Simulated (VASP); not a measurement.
# SnSe₂: layer in an electric field

SnSe₂, sheet, 6 atoms in the cell. LDA; PAW potentials Sn_d, Se (LDA set).

Vacuum (Å): 10; k-point spacing in the plane (1/Å): 0.25; Starting cell: layer relaxed first with the same functional; Layers: 2; Field step (eV/Å): 0.1.

## Input

INCAR.step1:
```
ALGO = Normal
AMIN = 0.01
DIPOL = 0.5 0.5 0.5
EDIFF = 1E-7
EFIELD = -0.4
ENCUT = 310
GGA = CA
IDIPOL = 3
ISMEAR = 0
KPAR = 4
LASPH = T
LCHARG = F
LDIPOL = T
LREAL = F
LWAVE = F
NELM = 150
PREC = Accurate
SIGMA = 0.02
```

INCAR.step2, as INCAR.step1 but for:
```
- EFIELD = -0.4
+ EFIELD = -0.2
```

INCAR.step3 changes the same tag again: EFIELD = -0.1.

INCAR.step4, as INCAR.step3 but for:
```
- EFIELD = -0.1
```

INCAR.step5 to INCAR.step7 change the same tag again: EFIELD = 0.1, 0.2, 0.4.

KPOINTS:
```
Automatic mesh
0
Gamma
  14 8 1
  0 0 0
```

POSCAR:
```
SnSe2
1.0
    3.7728328602      0.0000000000      0.0000000000
    5.6592492903      3.2673691012      0.0000000000
    0.0000000000      0.0000000000     19.2163247063
Sn Se
2 4
Direct
    0.0000000000      0.0000000000      0.3424327208
    0.5000000000      0.0000000000      0.6575672792
    0.0000000000      0.3333333333      0.4246700049
    0.0000000000      0.6666666667      0.2601954368
    0.5000000000      0.3333333333      0.7398045632
    0.5000000000      0.6666666667      0.5753299951
```

Commands (each step's output is kept before the next begins):
```
cat potpaw_LDA.64/Sn_d/POTCAR potpaw_LDA.64/Se/POTCAR > POTCAR
cp INCAR.step1 INCAR
mpirun -np 4 vasp_std > vasp.out
rm WAVECAR CHG
cp INCAR.step2 INCAR
mpirun -np 4 vasp_std > vasp.out
rm WAVECAR CHG
cp INCAR.step3 INCAR
mpirun -np 4 vasp_std > vasp.out
rm WAVECAR CHG
cp INCAR.step4 INCAR
mpirun -np 4 vasp_std > vasp.out
rm WAVECAR CHG
cp INCAR.step5 INCAR
mpirun -np 4 vasp_std > vasp.out
rm WAVECAR CHG
cp INCAR.step6 INCAR
mpirun -np 4 vasp_std > vasp.out
rm WAVECAR CHG
cp INCAR.step7 INCAR
mpirun -np 4 vasp_std > vasp.out
```

## Result

- Polarisability along the normal (Å³ per cell): 10.67
- 4 pi alpha over area (Å): 10.87

Field series:

| EFIELD (eV/Å) | dipole along z (e Å, as printed) | gap on the mesh (eV) |
|---|---|---|
| -0.400 | -0.2966 | 0.249 |
| -0.200 | -0.1482 | 0.270 |
| -0.100 | -0.0741 | 0.275 |
| 0.000 | 0.0000 | 0.277 |
| 0.100 | 0.0741 | 0.275 |
| 0.200 | 0.1482 | 0.270 |
| 0.400 | 0.2966 | 0.249 |

Limits: In strong fields electrons can gather in the vacuum; the last points may hold such a state; the ions are held, so this is the electronic part of the response; the two layers are stacked at a typed spacing and shift, which needn't be a natural stacking, and only the single layer was relaxed.

VASP 6.6.1 took 536 s on 4 cores (Intel Xeon Platinum 8488C (Sapphire Rapids)), a shared host.
